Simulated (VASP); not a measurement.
# ZnSe (R3m) in VASP: notebook, part 2 of 2

VASP 6.6.1. Earlier steps stand in the parts before.

### 4 Relaxation of the atoms, LDA (strained cell)

Input file INCAR:

```
ALGO = Fast
EDIFF = 1E-6
EDIFFG = -0.002
ENCUT = 520
IBRION = 2
ISIF = 2
ISMEAR = 0
LASPH = True
LCHARG = False
LREAL = False
LWAVE = False
NELM = 100
NSW = 60
PREC = Accurate
SIGMA = 0.02
```

Input file KPOINTS:

```
k-points
0
Gamma
  9 9 9
```

Input file POSCAR:

```
ZnSe
1.0
    0.0460705720      2.8164092904      2.8164092904
    2.8164092904      0.0460705720      2.8164092904
    2.8164092904      2.8164092904      0.0460705720
Zn Se
1 1
Direct
    0.0014031919      0.0014031919      0.0014031919
    0.2485968081      0.2485968081      0.2485968081
```

Potentials or basis: VASP PAW LDA potentials, release 64 (Zn, Se).

The run is started by

```console
cat potpaw_LDA.64/Zn/POTCAR potpaw_LDA.64/Se/POTCAR > POTCAR
mpirun -np 1 vasp_std > vasp.out
```

OUTCAR:

```text
EDIFF = 1E-6
   EDIFFG = -0.002
   ENCUT = 520
   IBRION = 2
   ISIF = 2
   ISMEAR = 0
   LASPH = True
   LREAL = False
   NELM = 100
   NSW = 60
   PREC = Accurate

 ion  position               nearest neighbor table
   1  0.001  0.001  0.001-   2 2.42   2 2.42   2 2.42   2 2.43
   2  0.249  0.249  0.249-   1 2.42   1 2.42   1 2.42   1 2.43

  LATTYP: Found a trigonal (rhomboedric) cell.
 ALAT       =     3.9832706511
 COS(alpha) =     0.5162888362

  Lattice vectors:

 A1 = (   0.0460705720,   2.8164092904,   2.8164092904)
 A2 = (   2.8164092904,   0.0460705720,   2.8164092904)
 A3 = (   2.8164092904,   2.8164092904,   0.0460705720)

Analysis of symmetry for initial positions (statically):
=====================================================================
 Subroutine PRICEL returns:
 Original cell was already a primitive cell.

 Routine SETGRP: Setting up the symmetry group for a
 trigonal (rhombohedral) supercell.

 Subroutine GETGRP returns: Found  6 space group operations
 (whereof  6 operations were pure point group operations)
 out of a pool of 12 trial point group operations.

The static configuration has the point symmetry C_3v.

Analysis of symmetry for dynamics (positions and initial velocities):
=====================================================================
 Subroutine PRICEL returns:
 Original cell was already a primitive cell.

 Routine SETGRP: Setting up the symmetry group for a
 trigonal (rhombohedral) supercell.

 Subroutine GETGRP returns: Found  6 space group operations
 (whereof  6 operations were pure point group operations)
 out of a pool of 12 trial point group operations.

The dynamic configuration has the point symmetry C_3v.

 Subroutine INISYM returns: Found  6 space group operations
 (whereof  6 operations are pure point group operations),
 and found     1 'primitive' translations

----------------------------------------------------------------------------------------

                                     Primitive cell

  volume of cell :      43.5842

  direct lattice vectors                    reciprocal lattice vectors
     0.046070572  2.816409290  2.816409290    -0.181947535  0.179019156  0.179019156
     2.816409290  0.046070572  2.816409290     0.179019156 -0.181947535  0.179019156
     2.816409290  2.816409290  0.046070572     0.179019156  0.179019156 -0.181947535

  length of vectors
     3.983270651  3.983270651  3.983270651     0.311770143  0.311770143  0.311770143

  position of ions in fractional coordinates (direct lattice)
     0.001403192  0.001403192  0.001403192
     0.248596808  0.248596808  0.248596808

  ion indices of the primitive-cell ions
   primitive index   ion index
                 1           1
                 2           2

----------------------------------------------------------------------------------------

 KPOINTS: k-points

Automatic generation of k-mesh.
 Grid dimensions read from file:
 generate k-points for:    9    9    9

 Generating k-lattice:

  Cartesian coordinates                     Fractional coordinates (reciprocal lattice)
    -0.020216393  0.019891017  0.019891017     0.111111111  0.000000000  0.000000000
     0.019891017 -0.020216393  0.019891017     0.000000000  0.111111111  0.000000000
     0.019891017  0.019891017 -0.020216393     0.000000000  0.000000000  0.111111111

  Length of vectors
[... 44 lines left out ...]
   NGXF,Y,Z  is equivalent  to a cutoff of  25.04, 25.04, 25.04 a.u.
 SYSTEM =  unknown system
   PREC   = accura    normal or accurate (medium, high low for compatibility)
   ISTART =      0    job   : 0-new  1-cont  2-samecut
   ICHARG =      2    charge: 1-file 2-atom 10-const
   ISPIN  =      1    spin polarized calculation?
   LNONCOLLINEAR =      F non collinear calculations
   LSORBIT =      F    spin-orbit coupling
   LASPH  =      T    aspherical Exc in radial PAW
   ENCUT  =  520.0 eV  38.22 Ry    6.18 a.u.   7.41  7.41  7.41*2*pi/ulx,y,z
   NELM   =    100;   NELMIN=  2; NELMDL= -5     # of ELM steps
   EDIFF  = 0.1E-05   stopping-criterion for ELM
   LREAL  =      F    real-space projection
   EDIFFG = -.2E-02   stopping-criterion for IOM
   NSW    =     60    number of steps for IOM
   IBRION =      2    ionic relax: 0-MD 1-quasi-New 2-CG
   NFREE  =      1    steps in history (QN), initial steepest desc. (CG)
   ISIF   =      2    stress and relaxation
   ISYM   =      2    0-nonsym 1-usesym 2-fastsym
   POTIM  = 0.5000    time-step for ionic-motion
   TEBEG  =    0.0;   TEEND  =   0.0 temperature during run
   PSTRESS=    0.0 pullay stress
   NELECT =      18.0000    total number of electrons
   NUPDOWN=      -1.0000    fix difference up-down
   EMIN   =  10.00;   EMAX   =-10.00  energy-range for DOS
   EFERMI =   0.00;   METHOD = LEGACY
   ISMEAR =     0;   SIGMA  =   0.02  broadening in eV -4-tet -1-fermi 0-gaus
   EFERMI_NEDOS =   21; number of points for ismear=-14 and -15
   IALGO  =     68    algorithm
   IMIX   =      4    mixing-type and parameters
     AMIX     =   0.40;   BMIX     =  1.00
     AMIX_MAG =   1.60;   BMIX_MAG =  1.00
  volume/ion in A,a.u.               =      21.79       147.06
  Fermi-wavevector in a.u.,A,eV,Ry     =   1.219147  2.303853 20.222592  1.486319
  Thomas-Fermi vector in A             =   2.354409
   LORBIT       =      0    0 simple, 1 ext, 2 COOP (PROOUT), +10 PAW based schemes
   GGA     = CA    functional components
   LHFCALC =     F    Hartree Fock is set to
   AEXX    =    0.0000 exact exchange contribution
   IVDW    =     0    specifies the selected vdW correction
   LEPSILON=     F    determine dielectric tensor
   LRPA    =     F    only Hartree local field effects (RPA)
 conjugate gradient relaxation of ions
 non-spin polarized calculation
 RMM-DIIS sequential band-by-band and
 Gauss-broadening in eV      SIGMA  =   0.02
  energy-cutoff  :      520.00
  volume of cell :       43.58
 maximum number of plane-waves:      1195
 NGX is ok and might be reduce to    30
   NGX = 15   NGY = 15   NGZ = 15

 number of electron      17.9999995 magnetization

 Free energy of the ion-electron system (eV)
  ---------------------------------------------------
  ext. energy  EPLUGINS =         0.00000000
  ---------------------------------------------------
  free energy    TOTEN  =        -7.36761467 eV

  energy without entropy =       -7.36761467  energy(sigma->0) =       -7.36761467

 E-fermi :   2.0619     XC(G=0):  -9.8929

 val. band max:        1.9499359998   @ k =   0.0000   0.0000   0.0000
 cond. band min:       3.1338297084   @ k =   0.0000   0.0000   0.0000
 fundamental gap:      1.1838937086
 Fermi energy:         2.0618712975

 k-point     1 :       0.0000    0.0000    0.0000
  band No.  band energies     occupation
      1     -11.6783      2.00000
      2      -4.9546      2.00000
      3      -4.9413      2.00000
      4      -4.9413      2.00000
      5      -4.5476      2.00000
      6      -4.5476      2.00000
      7       1.7889      2.00000
      8       1.9499      2.00000
      9       1.9499      2.00000
     10       3.1338      0.00000
     11       7.3991      0.00000
     12       7.6908      0.00000
     13       7.6908      0.00000
[... 354 lines left out ...]
  band No.  band energies     occupation
      1     -10.5522      2.00000
      2      -4.9375      2.00000
      3      -4.6855      2.00000
      4      -4.6794      2.00000
      5      -4.4956      2.00000
      6      -4.3999      2.00000
      7      -2.9697      2.00000
      8      -0.4959      2.00000
      9      -0.3192      2.00000
     10       4.6324      0.00000
     11       5.3100      0.00000
     12      12.3372      0.00000
     13      12.9062      0.00000

 [... further k-points ...]

------------------------ aborting loop because EDIFF is reached ----------------------------------------

  FORCE on cell =-STRESS in cart. coord.  units (eV):
  Direction    XX          YY          ZZ          XY          YZ          ZX
  --------------------------------------------------------------------------------------
  -------------------------------------------------------------------------------------
  Total       -0.0794437     -0.0794437     -0.0794437     -0.1948291     -0.1948291     -0.1948291
  in kB       -2.9203921     -2.9203921     -2.9203921     -7.1620165     -7.1620165     -7.1620165
  external PRESSURE =      -2.9203921 kB  Pullay stress =       0.0000000 kB

 VOLUME and BASIS-vectors are now :
 -----------------------------------------------------------------------------
  energy-cutoff  :      520.00
  volume of cell :       43.58
      direct lattice vectors                 reciprocal lattice vectors
     0.046070572  2.816409290  2.816409290    -0.181947535  0.179019156  0.179019156
     2.816409290  0.046070572  2.816409290     0.179019156 -0.181947535  0.179019156
     2.816409290  2.816409290  0.046070572     0.179019156  0.179019156 -0.181947535

 POSITION                                       TOTAL-FORCE (eV/Angst)
 -----------------------------------------------------------------------------------
      0.00797      0.00797      0.00797         0.000844      0.000844      0.000844
      1.41175      1.41175      1.41175        -0.000844     -0.000844     -0.000844
 -----------------------------------------------------------------------------------
    total drift:                                0.000139      0.000139      0.000139

  FREE ENERGIE OF THE ION-ELECTRON SYSTEM (eV)
  ---------------------------------------------------
  free  energy   TOTEN  =        -7.3676146699 eV

  energy  without entropy=       -7.3676146699  energy(sigma->0) =       -7.36761467

 reached required accuracy - stopping structural energy minimisation
```

OSZICAR:

```text
N       E                     dE             d eps       ncg     rms          rms(c)
DAV:   1     0.854571596613E+02    0.85457E+02   -0.91252E+03  2210   0.161E+03
DAV:   2    -0.197305268733E+01   -0.87430E+02   -0.83348E+02  2365   0.275E+02
DAV:   3    -0.761980006471E+01   -0.56467E+01   -0.56198E+01  2740   0.700E+01
DAV:   4    -0.767869952890E+01   -0.58899E-01   -0.58876E-01  2395   0.759E+00
DAV:   5    -0.767903484780E+01   -0.33532E-03   -0.33531E-03  2675   0.554E-01    0.519E+00
RMM:   6    -0.740229080137E+01    0.27674E+00   -0.75237E-01  2210   0.993E+00    0.403E+00
RMM:   7    -0.737178395868E+01    0.30507E-01   -0.14594E-01  2210   0.447E+00    0.151E+00
RMM:   8    -0.736894583348E+01    0.28381E-02   -0.29506E-02  2210   0.147E+00    0.617E-01
RMM:   9    -0.736770157567E+01    0.12443E-02   -0.71728E-03  2210   0.119E+00    0.187E-01
RMM:  10    -0.736759341411E+01    0.10816E-03   -0.15109E-03  2210   0.495E-01    0.529E-02
RMM:  11    -0.736762149085E+01   -0.28077E-04   -0.21636E-04  2210   0.134E-01    0.727E-02
RMM:  12    -0.736761446403E+01    0.70268E-05   -0.40490E-05  2210   0.782E-02    0.983E-03
RMM:  13    -0.736761466990E+01   -0.20587E-06   -0.34752E-06  1770   0.215E-02
   1 F= -.73676147E+01 E0= -.73676147E+01  d E =-.736761E+01
```

Wall time 22 s (1 thread of Intel Xeon 6975P-C (Granite Rapids), shared host); peak memory 0.18 GiB.

Results:

```
Free energy             : -7.3676 eV
Pressure after relaxing : -0.3 GPa
Band gap on the k mesh  : 1.18 eV, direct
```

Final structure:
```yaml
crystal:
  lattice:
    - [0.04607, 2.81641, 2.81641]
    - [2.81641, 0.04607, 2.81641]
    - [2.81641, 2.81641, 0.04607]
  atoms:
    - { symbol: Zn, position: [0.00140, 0.00140, 0.00140] }
    - { symbol: Se, position: [0.24860, 0.24860, 0.24860] }
```

Caveat: the relaxation stopped at its first step, so nothing moved.

### 5 Overview

```tsv
task	cell	smearing	gap on the mesh (eV)	pressure (GPa)
single point	as given	gaussian 0.01 eV	1.18	-0.3
single point	strained cell	gaussian 0.02 eV	1.18	-0.4
relaxation of the atoms	atoms relaxed from: strained cell	gaussian 0.02 eV	1.18	-0.3
```

Alike in all rows: level LDA; potentials or basis VASP PAW LDA potentials, release 64 (Zn, Se); no spin polarisation; k mesh 9 × 9 × 9; cutoff (eV) 520.

Caveats: the relaxation stopped at its first step, so nothing moved (some runs).

Total energies depend on the potentials used, so only differences within one code and one set of settings carry meaning.
